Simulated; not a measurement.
Space group P1 (No. 1). a = 3.363 Å, b = 8.241 Å, c = 9.982 Å, α = 105.61°, β = 91.80°, γ = 90.18°
```json
{"atom": "Tm", "site": "1a", "symmetry": "1", "x": "0.2957", "y": "0.8246", "z": "0.6887"}
{"atom": "Ga", "site": "1a", "symmetry": "1", "x": "0.2826", "y": "0.2109", "z": "0.5578"}
{"atom": "Ga", "site": "1a", "symmetry": "1", "x": "0.7734", "y": "0.8554", "z": "0.4503"}
{"atom": "Ga", "site": "1a", "symmetry": "1", "x": "0.7779", "y": "0.4578", "z": "0.4945"}
{"atom": "Hg", "site": "1a", "symmetry": "1", "x": "0.6110", "y": "0.7531", "z": "0.1914"}
{"atom": "Hg", "site": "1a", "symmetry": "1", "x": "0.2779", "y": "0.2545", "z": "0.1902"}
{"atom": "Hg", "site": "1a", "symmetry": "1", "x": "0.8092", "y": "0.4054", "z": "0.8660"}
{"atom": "As", "site": "1a", "symmetry": "1", "x": "0.2967", "y": "0.1545", "z": "0.9294"}
{"atom": "As", "site": "1a", "symmetry": "1", "x": "0.3239", "y": "0.6884", "z": "0.9374"}
{"atom": "N", "site": "1a", "symmetry": "1", "x": "0.7902", "y": "0.3180", "z": "0.6284"}
{"atom": "N", "site": "1a", "symmetry": "1", "x": "0.7846", "y": "0.6966", "z": "0.5746"}
{"atom": "N", "site": "1a", "symmetry": "1", "x": "0.2782", "y": "0.9730", "z": "0.5295"}
{"atom": "N", "site": "1a", "symmetry": "1", "x": "0.2691", "y": "0.3513", "z": "0.4061"}
```

Equation of state of this TmGa₃Hg₃As₂N₄ structure (not necessarily the ground state), with shape and atoms relaxed at each volume where symmetry leaves them free. It has no gap at any of these volumes. Method: DFT PBE, scalar-relativistic, plane waves, PAW, and for the lanthanide a 4f-in-core norm-conserving potential.

Settings: cutoff 690 eV, Γ-centred mesh 10×4×4 on the computed 13-atom cell, Gaussian smearing of 0.10 eV; no spin polarisation.

| V (Å³/atom) | E − E(largest V) (meV/atom) | P (GPa) |
| --- | --- | --- |
| 18.641 | 15.10 | 3.93 |
| 19.256 | 1.29 | 3.34 |
| 19.870 | -8.99 | 1.87 |
| 20.485 | -12.50 | 0.00 |
| 21.099 | -9.22 | -1.67 |
| 21.714 | 0.00 | -3.09 |

Problem. Fit a third-order Birch–Murnaghan equation, E = E0 + (9V0B0/16)·[(x − 1)³B0' + (x − 1)²(6 − 4x)] with x = (V0/V)^(2/3), to E(V).

Solution. V0 = 20.54 Å³/atom, B0 = 57 GPa, B0' = -3.5. B0' is unusual or poorly fixed by this range.

Spin-orbit coupling is left out, which matters for the bands of heavy elements.

The slope of the tabulated pressures gives B = 62 GPa at V0, so the fit is only rough here.

The cell was found from a structure generator's guess, not taken from experiment.

The lanthanide is trivalent by construction, without f bands, f moments or other valences.

Timing: of two of the runs behind this (PBE cell relaxation; inputs of 13 atoms), the shorter took 13 min of wall time and the longer 35 min, on one thread of Intel Xeon 6975P-C (Granite Rapids). Launch command: `dft run input.yaml --threads 1 --pin off --max-ram 2816MiB --backend cpu --events-out ev --progress --plain --runs-dir out`. The hosts were shared with other jobs. The program was a development build.
